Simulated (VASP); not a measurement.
# OH-terminated C(111): relaxation, ionisation energy and affinity, part 2 of 3

Where do the bulk band edges lie against the vacuum outside OH-terminated C(111)?

VASP 6.6.1, plane waves and PAW; the level of theory is named at each step.

So far, gap on the k-mesh (eV): step 3 (band edges of the bulk) 4.13.

### 4. Surface relaxation

This step: PBE; plane waves and PAW (C, H, O) (VASP 6.6.1).

System of this step: OH-terminated C(111). The cell holds 13 atoms: 10 C, 2 H and 1 O. Cell: a = 2.527 Å, b = 2.527 Å, c = 27.728 Å, α = 90.0°, β = 90.0°, γ = 60.0°. It derives from C. 10 layers of C at this functional's lattice, OH on top and H below. Vacuum lies along c.

All atoms relax at the fixed cell.

INCAR

```
SYSTEM = H2C10O
PREC = Normal
ENCUT = 440
EDIFF = 1E-05
NELM = 120
ISMEAR = 0
SIGMA = 0.03
LREAL = Auto
ALGO = Fast
GGA = PE
NBANDS = 37
LORBIT = 11
LWAVE = .FALSE.
LCHARG = .FALSE.
KPAR = 4
IBRION = 2
NSW = 60
ISIF = 2
EDIFFG = -0.03
POTIM = 0.4
MAXMIX = 40
IDIPOL = 3
LDIPOL = .TRUE.
DIPOL = 0.5 0.5 0.505
```

POSCAR

```
H2C10O
1.0
    2.5267879902      0.0000000000      0.0000000000
    1.2633939951      2.1882625895      0.0000000000
    0.0000000000      0.0000000000     27.7282334576
C H O
10 2 1
Direct
    0.3333333300      0.3333333300      0.3289066400
    0.6666666700      0.6666666700      0.3475078400
    0.6666666700      0.6666666700      0.4033114400
    0.0000000000      0.0000000000      0.4219126400
    0.0000000000      0.0000000000      0.4777162400
    0.3333333300      0.3333333300      0.4963174400
    0.3333333300      0.3333333300      0.5521210500
    0.6666666700      0.6666666700      0.5707222500
    0.6666666700      0.6666666700      0.6265258500
    0.0000000000      0.0000000000      0.6451270500
    0.3333333300      0.3333333300      0.2885145900
    0.3245226800      0.0000000000      0.7114854100
    0.0000000000      0.0000000000      0.6934532400
```

KPOINTS

```
Automatic mesh
0
Gamma
12 12 1
0 0 0
```

Potentials, in the order of the species: C, H and O (PBE family, release 64).

Command:

```
$ mpirun -np 4 vasp_std
```

Log:

```text
[banner, memory and clock lines left out]
running    4 mpi-ranks, on    1 nodes
 distrk:  each k-point on    1 cores,    4 groups
 distr:  one band on    1 cores,    1 groups

 POSCAR found type information on POSCAR C H O
 POSCAR found :  3 types and      13 ions
 LDA part: xc-table for (Slater+PW92), standard interpolation
 POSCAR, INCAR and KPOINTS ok, starting setup
 FFT: planning ... GRIDC
 FFT: planning ... GRID_SOFT
 FFT: planning ... GRID
 WAVECAR not read
 entering main loop
       N       E                     dE             d eps       ncg     rms          rms(c)
DAV:   1     0.264332616145E+03    0.26433E+03   -0.21211E+04  5524   0.101E+03
DAV:   2    -0.845208127177E+02   -0.34885E+03   -0.32767E+03  7618   0.265E+02
DAV:   3    -0.108570082933E+03   -0.24049E+02   -0.23764E+02  6896   0.698E+01
DAV:   4    -0.109139539839E+03   -0.56946E+00   -0.56750E+00  7454   0.118E+01
DAV:   5    -0.109158129152E+03   -0.18589E-01   -0.18574E-01  7731   0.205E+00    0.146E+01
RMM:   6    -0.105324058512E+03    0.38341E+01   -0.46154E+00  5479   0.954E+00    0.801E+00
RMM:   7    -0.104331437075E+03    0.99262E+00   -0.29243E+00  5477   0.794E+00    0.291E+00
RMM:   8    -0.104286404247E+03    0.45033E-01   -0.33453E-01  5538   0.301E+00    0.717E-01
RMM:   9    -0.104278474313E+03    0.79299E-02   -0.49297E-02  5580   0.108E+00    0.306E-01
RMM:  10    -0.104274867950E+03    0.36064E-02   -0.11742E-02  5517   0.508E-01    0.116E-01
RMM:  11    -0.104274711405E+03    0.15655E-03   -0.47328E-03  5935   0.294E-01    0.104E-01
RMM:  12    -0.104274617391E+03    0.94014E-04   -0.28993E-03  5536   0.218E-01    0.525E-02
RMM:  13    -0.104275001958E+03   -0.38457E-03   -0.73770E-04  5780   0.100E-01    0.325E-02
RMM:  14    -0.104275312861E+03   -0.31090E-03   -0.25073E-04  5369   0.619E-02    0.127E-02
RMM:  15    -0.104275668483E+03   -0.35562E-03   -0.99255E-05  4999   0.344E-02    0.696E-03
RMM:  16    -0.104275805860E+03   -0.13738E-03   -0.28326E-05  4089   0.177E-02    0.408E-03
RMM:  17    -0.104275871377E+03   -0.65517E-04   -0.12018E-05  3831   0.120E-02    0.422E-03
RMM:  18    -0.104275909682E+03   -0.38305E-04   -0.60609E-06  3711   0.833E-03    0.106E-03
RMM:  19    -0.104275934036E+03   -0.24354E-04   -0.31859E-06  3455   0.553E-03    0.153E-03
RMM:  20    -0.104275950368E+03   -0.16333E-04   -0.12230E-06  2574   0.365E-03    0.879E-04
RMM:  21    -0.104275954456E+03   -0.40878E-05   -0.74831E-07  2701   0.364E-03
   1 F= -.10427595E+03 E0= -.10427595E+03  d E =-.104276E+03
 curvature:   0.00 expect dE= 0.000E+00 dE for cont linesearch  0.000E+00
 trial: gam= 0.00000 g(F)=  0.995E+00 g(S)=  0.000E+00 ort = 0.000E+00 (trialstep = 0.100E+01)
 search vector abs. value=  0.995E+00
 bond charge predicted
       N       E                     dE             d eps       ncg     rms          rms(c)
DAV:   1    -0.103805803467E+03    0.47015E+00   -0.16346E+02  6625   0.648E+01    0.300E+00
RMM:   2    -0.104221285355E+03   -0.41548E+00   -0.58444E+00  5530   0.110E+01    0.149E+00
RMM:   3    -0.104276573291E+03   -0.55288E-01   -0.96134E-01  5687   0.450E+00    0.136E+00
RMM:   4    -0.104255302128E+03    0.21271E-01   -0.16392E-01  5793   0.190E+00    0.483E-01
RMM:   5    -0.104258908767E+03   -0.36066E-02   -0.51492E-02  6063   0.953E-01    0.257E-01
RMM:   6    -0.104258758072E+03    0.15070E-03   -0.10171E-02  5622   0.423E-01    0.983E-02
RMM:   7    -0.104259001308E+03   -0.24324E-03   -0.29833E-03  6294   0.212E-01    0.429E-02
RMM:   8    -0.104259117850E+03   -0.11654E-03   -0.43143E-04  5833   0.792E-02    0.209E-02
RMM:   9    -0.104259243767E+03   -0.12592E-03   -0.11739E-04  4961   0.460E-02    0.169E-02
RMM:  10    -0.104259264205E+03   -0.20438E-04   -0.52151E-05  4411   0.302E-02    0.869E-03
RMM:  11    -0.104259276291E+03   -0.12085E-04   -0.17503E-05  3932   0.168E-02    0.409E-03
RMM:  12    -0.104259295085E+03   -0.18794E-04   -0.80618E-06  3763   0.109E-02    0.256E-03
RMM:  13    -0.104259299098E+03   -0.40136E-05   -0.22471E-06  3439   0.643E-03
   2 F= -.10425930E+03 E0= -.10425930E+03  d E =0.166554E-01
[... from here on, the cycles between the ionic steps are left out ...]
   3 F= -.10448886E+03 E0= -.10448886E+03  d E =-.212903E+00
   4 F= -.10451586E+03 E0= -.10451586E+03  d E =-.270027E-01
   5 F= -.10453594E+03 E0= -.10453594E+03  d E =-.470841E-01
   6 F= -.10455647E+03 E0= -.10455647E+03  d E =-.205275E-01
   7 F= -.10455670E+03 E0= -.10455670E+03  d E =-.207609E-01
   8 F= -.10456193E+03 E0= -.10456193E+03  d E =-.522383E-02
   9 F= -.10456218E+03 E0= -.10456218E+03  d E =-.547975E-02
  10 F= -.10456489E+03 E0= -.10456489E+03  d E =-.270765E-02
  11 F= -.10456501E+03 E0= -.10456501E+03  d E =-.282968E-02
  12 F= -.10456694E+03 E0= -.10456694E+03  d E =-.192467E-02
  13 F= -.10456718E+03 E0= -.10456718E+03  d E =-.216758E-02
  14 F= -.10456879E+03 E0= -.10456879E+03  d E =-.160729E-02
  15 F= -.10456950E+03 E0= -.10456950E+03  d E =-.231738E-02
  16 F= -.10457070E+03 E0= -.10457070E+03  d E =-.119908E-02
  17 F= -.10457139E+03 E0= -.10457139E+03  d E =-.188840E-02
  18 F= -.10457264E+03 E0= -.10457264E+03  d E =-.125854E-02
  19 F= -.10457269E+03 E0= -.10457269E+03  d E =-.130715E-02
  20 F= -.10457403E+03 E0= -.10457403E+03  d E =-.133348E-02
  21 F= -.10457473E+03 E0= -.10457473E+03  d E =-.203843E-02
  22 F= -.10457545E+03 E0= -.10457545E+03  d E =-.724204E-03
  23 F= -.10457722E+03 E0= -.10457722E+03  d E =-.249415E-02
  24 F= -.10457864E+03 E0= -.10457864E+03  d E =-.390452E-02
  25 F= -.10458034E+03 E0= -.10458034E+03  d E =-.170695E-02
  26 F= -.10458130E+03 E0= -.10458130E+03  d E =-.266831E-02
  27 F= -.10458265E+03 E0= -.10458265E+03  d E =-.135078E-02
  28 F= -.10458427E+03 E0= -.10458427E+03  d E =-.296576E-02
  29 F= -.10458518E+03 E0= -.10458518E+03  d E =-.908711E-03
  30 F= -.10458706E+03 E0= -.10458706E+03  d E =-.278884E-02
  31 F= -.10458686E+03 E0= -.10458686E+03  d E =-.258734E-02
  32 F= -.10458764E+03 E0= -.10458764E+03  d E =-.337347E-02
  33 F= -.10458857E+03 E0= -.10458857E+03  d E =-.930274E-03
  34 F= -.10458916E+03 E0= -.10458916E+03  d E =-.151831E-02
  35 F= -.10459020E+03 E0= -.10459020E+03  d E =-.103868E-02
  36 F= -.10459112E+03 E0= -.10459112E+03  d E =-.196116E-02
  37 F= -.10459221E+03 E0= -.10459221E+03  d E =-.109083E-02
  38 F= -.10459293E+03 E0= -.10459293E+03  d E =-.180331E-02
  39 F= -.10459364E+03 E0= -.10459364E+03  d E =-.714065E-03
  40 F= -.10459382E+03 E0= -.10459382E+03  d E =-.890699E-03
  41 F= -.10459443E+03 E0= -.10459443E+03  d E =-.612942E-03
  42 F= -.10459503E+03 E0= -.10459503E+03  d E =-.121628E-02
  43 F= -.10459555E+03 E0= -.10459555E+03  d E =-.520167E-03
  44 F= -.10459567E+03 E0= -.10459567E+03  d E =-.634509E-03
  45 F= -.10459613E+03 E0= -.10459613E+03  d E =-.464661E-03
  46 F= -.10459625E+03 E0= -.10459625E+03  d E =-.583696E-03
  47 F= -.10459677E+03 E0= -.10459677E+03  d E =-.521973E-03
  48 F= -.10459701E+03 E0= -.10459701E+03  d E =-.760128E-03
  49 F= -.10459737E+03 E0= -.10459737E+03  d E =-.359728E-03
  50 F= -.10459740E+03 E0= -.10459740E+03  d E =-.386742E-03
  51 F= -.10459771E+03 E0= -.10459771E+03  d E =-.308486E-03
  52 F= -.10459772E+03 E0= -.10459772E+03  d E =-.320661E-03
  53 F= -.10459786E+03 E0= -.10459786E+03  d E =-.146732E-03
  54 F= -.10459788E+03 E0= -.10459788E+03  d E =-.162911E-03
  55 F= -.10459804E+03 E0= -.10459804E+03  d E =-.161454E-03
  56 F= -.10459805E+03 E0= -.10459805E+03  d E =-.165115E-03
 curvature:  -2.11 expect dE=-0.372E-03 dE for cont linesearch -0.267E-06
 trial: gam= 0.65202 g(F)=  0.176E-03 g(S)=  0.000E+00 ort =-0.125E-04 (trialstep = 0.911E+00)
 search vector abs. value=  0.688E-03
 bond charge predicted
       N       E                     dE             d eps       ncg     rms          rms(c)
DAV:   1    -0.104598078232E+03   -0.32880E-04   -0.25160E-02  5656   0.864E-01    0.347E-02
RMM:   2    -0.104598094267E+03   -0.16035E-04   -0.43520E-04  5504   0.114E-01    0.161E-02
RMM:   3    -0.104598092317E+03    0.19495E-05   -0.62817E-05  4997   0.416E-02
  57 F= -.10459809E+03 E0= -.10459809E+03  d E =-.460482E-04
 trial-energy change:   -0.000046  1 .order   -0.000052   -0.000153    0.000050
 step:   0.6878(harm=  0.6878)  dis= 0.00195  next Energy=  -104.598104 (dE=-0.576E-04)
 reached required accuracy - stopping structural energy minimisation
```

It took 8.1 min on 4 MPI ranks of Intel Xeon 6975P-C (Granite Rapids), shared host; peak memory 1.3 GiB.

Parts of OUTCAR (step 4):

```text
  LATTYP: Found a hexagonal cell.
 ALAT       =     2.5267879902
 C/A-ratio  =    10.9737079506

 Subroutine GETGRP returns: Found  1 space group operations
 (whereof  1 operations were pure point group operations)

The static configuration has the point symmetry C_1 .

 Found     74 irreducible k-points:

   k-points           NKPTS =     74   k-points in BZ     NKDIM =     74   number of bands    NBANDS=     37

   dimension x,y,z NGX =    14 NGY =   14 NGZ =  144
   dimension x,y,z NGXF=    28 NGYF=   28 NGZF=  288

   ENCUT  =  440.0 eV  32.34 Ry    5.69 a.u.   4.32  4.32 47.42*2*pi/ulx,y,z

   NELECT =      48.0000    total number of electrons

 dipolmoment           0.000000      0.000000      0.051923 electrons x Angstroem

 E-fermi :   2.3930

 k-point     1 :       0.0000    0.0000    0.0000
  band No.  band energies     occupation
    ...
     20       0.3328      2.00000
     21       0.8788      2.00000
     22       1.1105      2.00000
     23       1.4144      2.00000
     24       2.1788      2.00000
     25       4.0326      0.00000
     26       5.3385      0.00000
     27       5.7946      0.00000
     28       6.7219      0.00000
     29       6.9725      0.00000
    ...

 k-point     2 :       0.0833   -0.0000    0.0000
  band No.  band energies     occupation
    ...
     20       0.1310      2.00000
     21       0.4717      2.00000
     22       0.6678      2.00000
     23       1.0858      2.00000
     24       1.8388      2.00000
     25       4.1930      0.00000
     26       5.5343      0.00000
     27       5.9886      0.00000
     28       6.8519      0.00000
     29       7.1941      0.00000
    ...

  Total        1.8013720      2.2100501     -0.9240916     -0.3206689      0.0777643     -0.0828442
  in kB       18.8245041     23.0952286     -9.6568427     -3.3510195      0.8126437     -0.8657297
  external PRESSURE =      10.7542967 kB  Pullay stress =       0.0000000 kB

  energy-cutoff  :      440.00
  volume of cell :      153.32
      direct lattice vectors                 reciprocal lattice vectors
     2.526787990  0.000000000  0.000000000     0.395759361 -0.228491774  0.000000000
     1.263393995  2.188262589  0.000000000     0.000000000  0.456983547  0.000000000
     0.000000000  0.000000000 27.728233458     0.000000000  0.000000000  0.036064324

 POSITION                                       TOTAL-FORCE (eV/Angst)
 -----------------------------------------------------------------------------------
      1.27159      0.70338      9.13645         0.009903      0.001059      0.008810
      2.53541      1.43296      9.62467        -0.005884      0.000763      0.009356
      2.53609      1.43344     11.17998         0.002596      0.000086     -0.017133
      1.27285      2.16293     11.69485         0.005567     -0.002889     -0.010372
      1.27431      2.16246     13.24290        -0.004914     -0.001548      0.004078
      1.27458      0.70321     13.75912        -0.002290     -0.005389     -0.005639
      1.27540      0.70095     15.30693        -0.004755     -0.002255      0.007355
      2.53879      1.42974     15.82362         0.004620     -0.001328      0.000870
      2.53558      1.42556     17.37340        -0.003793     -0.002074      0.003670
      1.26837      2.15196     17.88897        -0.004436      0.002149      0.009722
      1.27169      0.70218      8.02565        -0.000315      0.004959      0.014028
      0.76923      0.38204     19.62944        -0.006890      0.001556     -0.011519
      3.73719      2.11531     19.31166         0.010593      0.004911     -0.013227
 -----------------------------------------------------------------------------------
    total drift:                                0.005948      0.018302     -0.006061

  FREE ENERGIE OF THE ION-ELECTRON SYSTEM (eV)
  ---------------------------------------------------
  free  energy   TOTEN  =      -104.5980923174 eV

  energy  without entropy=     -104.5980923174  energy(sigma->0) =     -104.59809232

 vacuum level on the upper side and lower side of the slab         6.508         4.792

 total charge
# of ion       s       p       d       tot
------------------------------------------
    1        0.839   1.758   0.000   2.597
    2        0.829   1.744   0.000   2.572
    3        0.831   1.740   0.000   2.571
    4        0.830   1.743   0.000   2.574
    5        0.830   1.742   0.000   2.573
    6        0.830   1.742   0.000   2.573
    7        0.830   1.742   0.000   2.573
    8        0.830   1.739   0.000   2.570
    9        0.836   1.756   0.000   2.592
   10        0.826   1.685   0.000   2.511
   11        0.646   0.041   0.000   0.686
   12        0.581   0.125   0.000   0.705
   13        1.577   3.646   0.000   5.223
--------------------------------------------------
tot         11.115  21.203   0.000  32.318

[... 1 part as in an earlier step ...]

[... 7 further parts left out ...]
```

CONTCAR:

```
H2C10O
   1.00000000000000
     2.5267879901999999    0.0000000000000000    0.0000000000000000
     1.2633939950999999    2.1882625894999999    0.0000000000000000
     0.0000000000000000    0.0000000000000000   27.7282334575999982
  C               H               O
    10     2     1
Direct
     0.3425291503786956    0.3214314731329215    0.3294997421056012
     0.6759940722814600    0.6548373937153975    0.3471072624645230
     0.6761513596371697    0.6550603902910307    0.4031985171719287
     0.0095319849166491    0.9884213163685747    0.4217669462851683
     0.0102176913536686    0.9882068793545403    0.4775962586543016
     0.3437489454690523    0.3213571897643722    0.4962134131781246
     0.3445897151826661    0.3203228304376785    0.5520341940788127
     0.6780673811683913    0.6533655535078228    0.5706680124900984
     0.6777507892905037    0.6514559356688382    0.6265597603658608
     0.0102632610021124    0.9834122305786333    0.6451534758873180
     0.3428430422725718    0.3208837224803625    0.2894397326435355
     0.2171360588588114    0.1745841324024062    0.7079224951022288
     0.9956992281882497    0.9666609522974208    0.6964618695724956
```

Relaxation path (22 of 57):

| step | energy less that of the first step (eV) | largest force (eV/Å) |
| --- | --- | --- |
| 1 | 0.0000 | 4.1076 |
| 4 | -0.2399 | 1.2353 |
| 6 | -0.2805 | 0.3841 |
| 9 | -0.2862 | 0.1873 |
| 12 | -0.2910 | 0.1283 |
| 14 | -0.2928 | 0.1014 |
| 17 | -0.2954 | 0.1231 |
| 20 | -0.2981 | 0.1135 |
| 22 | -0.2995 | 0.2042 |
| 25 | -0.3044 | 0.1312 |
| 28 | -0.3083 | 0.1798 |
| 30 | -0.3111 | 0.1281 |
| 33 | -0.3126 | 0.0945 |
| 36 | -0.3152 | 0.1368 |
| 38 | -0.3170 | 0.0980 |
| 41 | -0.3185 | 0.0597 |
| 44 | -0.3197 | 0.0839 |
| 46 | -0.3203 | 0.0796 |
| 49 | -0.3214 | 0.0527 |
| 52 | -0.3218 | 0.0510 |
| 54 | -0.3219 | 0.0402 |
| 57 | -0.3221 | 0.0176 |

The atoms that moved most (Å):

| atom | dx | dy | dz | length |
| --- | --- | --- | --- | --- |
| H12 | -0.051 | 0.382 | -0.099 | 0.398 |
| O13 | -0.053 | -0.073 | 0.083 | 0.123 |
| H11 | 0.008 | -0.027 | 0.026 | 0.038 |
| C10 | 0.005 | -0.036 | 0.001 | 0.037 |
| C9 | 0.009 | -0.033 | 0.001 | 0.034 |
| C1 | 0.008 | -0.026 | 0.016 | 0.032 |
| C8 | 0.012 | -0.029 | -0.002 | 0.032 |
| C7 | 0.012 | -0.028 | -0.002 | 0.031 |

The relaxed structure:

```xyz
13
Lattice="2.5268 0.0000 0.0000 1.2634 2.1883 0.0000 0.0000 0.0000 27.7282" Properties=species:S:1:pos:R:3
C     1.2716    0.7034    9.1364
C     2.5354    1.4330    9.6247
C     2.5361    1.4334   11.1800
C     0.0095   -0.0253   11.6949
C     0.0109   -0.0258   13.2429
C     1.2746    0.7032   13.7591
C     1.2754    0.7010   15.3069
C     2.5388    1.4297   15.8236
C     2.5356    1.4256   17.3734
C     0.0050   -0.0363   17.8890
H     1.2717    0.7022    8.0257
H     0.7692    0.3820   19.6294
O    -0.0530   -0.0730   19.3117
```

Numbers from this step:

| Property | Result |
| --- | --- |
| electronic cycles | 320 |
| electrons | 48 |
| free energy (TOTEN) | -104.5981 eV |
| Fermi energy | 2.393 eV |
| dipole moment | 0, 0, 0.05192 e·Å |
| gap on the k-mesh | 1.854 eV |
| least direct gap on the k-mesh | 1.854 eV |

The run ended after 57 ionic steps, 0.322 eV below its first step, once the forces on the free atoms met EDIFFG = -0.03.

VASP counts the dipole in electrons times Å, so a positive number points the physical dipole along −c.

(Continued in part 3 of 3.)

[Lines on the potential files, build, host, timing and source positions are cut from VASP's logs without a mark.]

[Logs are printed without paths, hosts, clocks, repeated set-up lines and the standing remarks that a program may print on its own settings, such as how far it seeks lower states.]

[Hosts, paths, dates, database ids (printed as entryN), source tags and the programs' standing remarks are cut or masked in the printed files.]

[Runs that stopped without an error message from VASP are left out.]

[In band tables of VASP the shares of atoms and orbitals are scaled to a sum of 1 inside the atoms' spheres.]
